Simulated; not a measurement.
The elements of this relaxed trial crystal are hidden behind letters.

```
lattice vectors (Å)
   5.2640    0.0000    0.0000
   0.0000    5.2640    0.0000
   0.0000    0.0000    5.2640
fractional positions
X 0.2269 0.2269 0.2269
X 0.0000 0.5000 0.5000
X 0.5000 0.5000 0.0000
X 0.5000 0.0000 0.5000
X 0.7731 0.2269 0.7731
X 0.7731 0.7731 0.2269
X 0.2269 0.7731 0.7731
Z 0.0000 0.0000 0.0000
```

Method: DFT PBE, scalar-relativistic, plane waves, PAW. The final run on the 8-atom cell used 420 eV, a Γ-centred 6×6×6 mesh, 0.10 eV smearing and no spin polarisation.

```
Space group                              : P-43m (No. 215)
Conventional cell                        : a = 5.264 Å
Volume per atom                          : 18.23 Å³
Density                                  : 2.36 g/cm³
Formation energy                         : +0.11 eV/atom
Gap on the 6×6×6 mesh of the 8-atom cell : 0 eV (a metal)
```

Energies are uncorrected and count from the elements' standard states at the same level.

Q: X is a p-block element of period 3 and Z is a p-block element of period 2. Which elements are they?

A: X = Si, Z = B, so the formula is Si7B. Density times volume gives a mean mass of 2.36 × 18.23/1.6605 = 25.9 u per atom, and this set has 25.9 u. Si on a site of symmetry 3m is surrounded by 1 B at 2.07 Å and 3 Si at 2.36 Å; Si on a site of symmetry -42m has 4 Si at 2.36 Å; around B lie 4 Si at 2.07 Å. Other sets within the hints have nearly the same mass, so mass alone doesn't settle it; this one was computed.

The cell is a metal run without spin; a magnetic state may lie lower. A later test with randomly moved atoms came back to the same energy, though modes that don't fit the test's cell weren't probed.

Time and hardware: of two of the runs behind this (PBE cell relaxation; inputs of 8 atoms), the shorter took 4 s of wall time and the longer 11 s, on one thread of AMD EPYC 9R45 (Zen 5). Launch command: `dft run input.yaml --threads 1 --pin off --max-ram 2560MiB --backend cpu --events-out ev --progress --plain --runs-dir out`. The hosts were shared, and the program was a development build.
